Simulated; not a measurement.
LiOs, relaxation

Input:

```yaml
crystal:
  lattice:
    - [2.06637173, 1.19301765, 1.70934209]
    - [-4.13274345, 2.3860353, 3.41868419]
    - [0.0, -2.38604419, 1.70934209]
  atoms:
    - { symbol: Os, position: [0.0, 0.0, 0.0], spin: 2.0 }
    - { symbol: Os, position: [0.0, 0.5, 0.0], spin: 2.0 }
    - { symbol: Li, position: [0.5, 0.25, 0.5] }
    - { symbol: Li, position: [0.5, 0.75, 0.5] }
kpoints:
  mp_grid: { grid: [6, 3, 6], shift: [0, 0, 0] }
magnetization:
  spin_polarized: true
scf:
  occupations: { method: fermi_dirac, width: 0.05 }
  lower_state_search: "off"
hamiltonian:
  pseudopotentials: { kind: paw }
  xc: r2scan
basis:
  ecutwfc: 500
  fft_grid_basis: typed
relax:
  max_steps: 80
  cell: { p_target: 0.0 }
output:
  forces: true
  stress: true
  eigenvalues: true
  bader: true
  populations: true
  elf: true
  write_potential: true
  volumetric_format: npy
  dos:
    e_range: [-12, 8]
    de: 0.05
    projected: { site_lists: { Li: [Li], Os: [Os] } }
checkpoint:
  read: saved_state
```

Run with:

```bash
dft run input.yaml --threads 2 --pin off --max-ram 4096MiB --backend cpu --events-out ev --progress --plain --runs-dir out
```

Origin of the cell: a known structure type with other elements, at an estimated volume, so it need not be a known compound.

The saved state is a converged single point of the same cell, with its larger moments on Os1 up, Os2 up.

Output (shortened):

```
Warning: crystal.lattice misses the space group found at crystal.symmetry.tolerance 1.0e-5 in a digit that the deck types, which is why this is a warning: making the lattice exact moves one o […]
Pseudopotentials: kind: paw
Pseudopotential: Os, paw, valence charge 16, recommended cutoff 500 eV (meta_gga), Os.paw
Pseudopotential: Li, paw, valence charge 3, recommended cutoff 500 eV (meta_gga), Li.paw
Functional definition: r2SCAN
  exchange = r2scan_x(k0 = k0, k1 = k1, a1 = a1)
  correlation = r2scan_c
Crystal: 4 atoms, lattice volume = 50.567 Å³
Basis set: ecut = 500 eV, 1273 PW (Γ), exchange–correlation on 96×180×96 points (64 copies of the dense FFT grid, shifted against one another)
Bands: 26, of which v1, the nominal top of the filled ones, is band 19 counted from 1 (18 counted from 0)
Symmetry: 8 space group operations
[… 10 lines left out …]
Starting moments: Σ|m| = 4 μB on 2 of 4 sites; this step starts from the density that it was given
Functional: x = r2scan, c = r2scan; τ floored in thin density (d = 2e-4 eV/Å³)
SCF iter   1: F=-23202.087042 eV  HF=-23201.981667 eV  Δρ=5.33e-3  dr2=1.28e-3  dr2_τ=3.20e-3  dr2_m=1.13e-2  M=3.459 μB ∫|m|=3.619 μB
SCF iter   2: F=-23202.096737 eV  HF=-23202.093167 eV  Δρ=2.22e-3  dr2=1.14e-3  dr2_τ=2.01e-4  dr2_m=1.01e-3  M=3.524 μB ∫|m|=3.698 μB  κ⁻¹=1.0e0(r=1)
SCF iter   3: F=-23202.097680 eV  HF=-23202.096302 eV  Δρ=1.34e-3  dr2=5.25e-4  dr2_τ=5.08e-5  dr2_m=2.65e-4  M=3.555 μB ∫|m|=3.736 μB  κ⁻¹=3.4e-1(r=2)
SCF iter   4: F=-23202.098033 eV  HF=-23202.097423 eV  Δρ=5.07e-4  dr2=2.64e-5  dr2_τ=1.92e-5  dr2_m=1.06e-4  M=3.575 μB ∫|m|=3.759 μB  κ⁻¹=2.7e-3(r=3)
SCF iter   5: F=-23202.098154 eV  HF=-23202.097783 eV  Δρ=3.86e-4  dr2=2.87e-5  dr2_τ=5.41e-6  dr2_m=3.51e-5  M=3.586 μB ∫|m|=3.773 μB  κ⁻¹=8.3e-4(r=4)
SCF iter   6: F=-23202.098208 eV  HF=-23202.097994 eV  Δρ=1.96e-4  dr2=1.21e-6  dr2_τ=2.52e-6  dr2_m=1.56e-5  M=3.593 μB ∫|m|=3.782 μB  κ⁻¹=1.5e-4(r=5)
SCF iter   7: F=-23202.098230 eV  HF=-23202.098107 eV  Δρ=1.20e-4  dr2=9.49e-8  dr2_τ=9.89e-7  dr2_m=6.14e-6  M=3.598 μB ∫|m|=3.787 μB
SCF iter   8: F=-23202.098240 eV  HF=-23202.098167 eV  Δρ=7.07e-5  dr2=1.82e-7  dr2_τ=5.18e-7  dr2_m=1.72e-6  M=3.601 μB ∫|m|=3.791 μB  κ⁻¹=1.0e0(r=1)
SCF iter   9: F=-23202.098245 eV  HF=-23202.098229 eV  Δρ=1.91e-5  dr2=2.40e-7  dr2_τ=2.73e-9  dr2_m=7.77e-9  M=3.605 μB ∫|m|=3.796 μB  κ⁻¹=2.4e-2(r=2)
SCF iter  10: F=-23202.098245 eV  HF=-23202.098239 eV  Δρ=1.48e-5  dr2=1.32e-7  dr2_τ=2.43e-9  dr2_m=9.23e-9  M=3.605 μB ∫|m|=3.797 μB  κ⁻¹=4.6e-3(r=3)
SCF iter  11: F=-23202.098245 eV  HF=-23202.098243 eV  Δρ=3.46e-6  dr2=3.66e-9  dr2_τ=4.17e-10  dr2_m=1.20e-9  M=3.606 μB ∫|m|=3.798 μB  κ⁻¹=2.5e-4(r=4)
SCF iter  12: F=-23202.098245 eV  HF=-23202.098244 eV  Δρ=2.23e-6  dr2=1.40e-9  dr2_τ=1.77e-10  dr2_m=4.35e-10  M=3.606 μB ∫|m|=3.798 μB  κ⁻¹=1.5e-4(r=5)
SCF iter  13: F=-23202.098245 eV  HF=-23202.098245 eV  Δρ=9.48e-7  dr2=6.16e-10  dr2_τ=3.28e-11  dr2_m=4.31e-11  M=3.606 μB ∫|m|=3.798 μB
relax step   1: F+E_penalty+E_count = -23202.098245 eV  Δ(F+E_penalty+E_count) = +0.000e0 eV  max|allowed force component| = 0.0 eV/Å  Δτ_max = 0.0000 Å  P = -2.871 GPa  Ω = 50.567 Å³  (13 SC […]
relax step   2: F+E_penalty+E_count = -23202.111631 eV  Δ(F+E_penalty+E_count) = -1.339e-2 eV  max|allowed force component| = 0.0 eV/Å  Δτ_max = 0.0000 Å  P = +1.179 GPa  Ω = 48.934 Å³  energ […]
relax step   3: F+E_penalty+E_count = -23202.112900 eV  Δ(F+E_penalty+E_count) = -1.270e-3 eV  max|allowed force component| = 0.0 eV/Å  Δτ_max = 0.0000 Å  P = -0.069 GPa  Ω = 49.381 Å³  energ […]
relax step   4: F+E_penalty+E_count = -23202.112942 eV  Δ(F+E_penalty+E_count) = -4.160e-5 eV  max|allowed force component| = 0.0 eV/Å  Δτ_max = 0.0000 Å  P = +0.000 GPa  Ω = 49.355 Å³  energ […]
relax step   5: F+E_penalty+E_count = -23202.112361 eV  Δ(F+E_penalty+E_count) = +5.806e-4 eV  max|allowed force component| = 0.0 eV/Å  Δτ_max = 0.0000 Å  P = -0.008 GPa  Ω = 49.355 Å³  stress off target by 1.38e-2 GPa […]
SCF 5 converged in 8 iterations: F = -23202.112361 eV  dr2 = 1.50e-11
basis re-selected at this cell: Δ(F+E_penalty+E_count) = +5.806e-4 eV, ΔP = -0.008 GPa vs the last step (what re-selecting the basis moved, of the pressure what is left beyond the Pulay corre […]
SCF converged after 8 iterations
Stability not checked: this state was not tested for a lower state beside it, because the mixer in use, unlike msr1, does not test its closes by its own steps (another_mixer; see scf.mixing.algorithm and scf.lower_state_search)
Magnetization: 3.4836 μB (20.7418 up, 17.2582 down)
Absolute magnetization: 3.6610 μB (∫|ρ↑−ρ↓|, with the PAW one-centre terms)
Spin contamination: 0.0515 ħ² per cell (⟨S²⟩ above its minimum at these occupations)
Per-site moments (μB) at R_I (Å): [(1.471287, 1.040043), (1.471287, 1.040043), (-0.000706, 1.040043), (-0.000706, 1.040043)]
Free energy (F): -23202.112361 eV
Harris-Foulkes:  -23202.112361 eV  (|F-HF|=3.64e-11)
Internal energy: -23202.098194 eV  (E = F + TS)
E sigma→0 (E₀):  -23202.105278 eV
Entropy (-TS):   -0.014167 eV (-3.542 meV/atom)
Fermi energy:    15.264728 eV
--- Per-component energies (eV) ---
  E_band       = -557.369125
  E_kinetic    = 1175.523538
  E_local      = -2542.218833  (includes V_loc(G=0)·N_el)
  E_nonlocal   = -67.579480
  E_hartree    = 980.632918
  E_xc         = -525.879214
  E_vxc        = -658.185783  (∫ρ·V_xc dr)
  E_paw        = -18122.255581  (= ΣΔE_a)
  E_vpaw       = -465.759526  (= ΣTr[D̂ρ^β])
  E_aug_tail   = -0.000480  (compensation charges beyond the density's cutoff)
  E_vtau       = 39.585576  (kinetic-family band-sum trace: ∫τ·v_τ [+ j·A + Jᵃ·Aᵃ] dr)
  E_ewald      = -4099.551035
  E_core_change = -0.770026  (= ΣΔE_core)
  E_smearing   = -0.014167  (= −TS)
  Σ components = -23202.112361   (vs F -23202.112361, Δ=0.00e0)
--- Forces (eV/Å), atoms counted from 1 ---
  atom   1  Os     0.000000     0.000000     0.000000
  atom   2  Os     0.000000     0.000000     0.000000
  atom   3  Li     0.000000    -0.000000     0.000000
  atom   4  Li     0.000000     0.000000     0.000000
  max |Σ_I F_I| component: 0.0 eV/Å
--- Stress (GPa, compression-positive) ---
       -0.004761       0.000049       0.000070
        0.000049      -0.004704      -0.000040
        0.000070      -0.000040      -0.013801
  P = ⅓ Tr σ = -0.0078 GPa (-0.078 kbar)
--- Relaxed structure (4 steps of the walk, 4 accepted, 1 SCFs on fresh bases) ---
  F+E_penalty+E_count = -23202.112361 eV   max|allowed force component| = 0.0 eV/Å   (the final SCF, on the basis selected at the relaxed cell)
  cell:  # Å, volume = 49.3555 Å³
    - [2.058636, 1.188553, 1.680959]
    - [-4.117259, 2.377098, 3.361908]
    - [1.817e-8, -2.377110, 1.680956]
  atoms:
    - { symbol: Os, position: [0.0, 0.0, 0.0] }
    - { symbol: Os, position: [-1.110e-16, 0.5, 0.0] }
    - { symbol: Li, position: [0.5, 0.25, 0.500000] }
    - { symbol: Li, position: [0.5, 0.75, 0.5] }
--- Löwdin populations: 4 sites ---
  site symbol       q [e]    m [muB]
     0     Os     16.1256     1.8266
     1     Os     16.1256     1.8266
     2     Li      2.6334    -0.0504
     3     Li      2.6334    -0.0504
  spilling = 0.012684 (of n_electrons = 38.000000)
--- Bader charges: 4 sites ---
  site symbol  charge [e]  shift [e]    m [muB]
     0     Os     -0.8152     0.0011     1.7508
     1     Os     -0.8153     0.0011     1.7508
     2     Li      0.8152     0.0011    -0.0089
     3     Li      0.8152     0.0011    -0.0089
  estimated error of the sums over rays = 8.9e-5 e
```

The starting structure.

Space group R-3m (No. 166); the run's cell has a = 2.935 Å, b = 5.870 Å, c = 2.935 Å, α = 89.50°, β = 89.50°, γ = 89.50°. Shortest distances: Li–Os 2.53 Å, Os–Os 2.94 Å, Li–Li 2.94 Å.

The relaxed structure.

Space group Pm-3m (No. 221); the run's cell has a = 2.911 Å, b = 5.823 Å, c = 2.911 Å, α = 90.00°, β = 90.00°, γ = 90.00°. Shortest distances: Li–Os 2.52 Å, Os–Os 2.91 Å, Li–Li 2.91 Å.

```yaml
Free_energy_lowered_by: 3.5 meV/atom
Volume_change: -2.40 %
Final_pressure: -0.01 GPa
Relaxation_steps_listed: 5
Formation_energy_elements_under_the_same_functional_gases_as_molecules_uncorrected: 0.857 eV/atom
Site_moments_at_the_end_small_spheres_which_read_low: Os1 +1.5, Os2 +1.5 μB
Total_moment: 3.48 μB
```

Caveats: no spin-orbit coupling, though heavy elements are present; the k mesh is coarse if the cell is a metal; the relaxation held the start's symmetry, so the end may be a saddle point.

It ran for 40 s of wall time on 2 CPU thread(s) of a shared host, from a saved density.
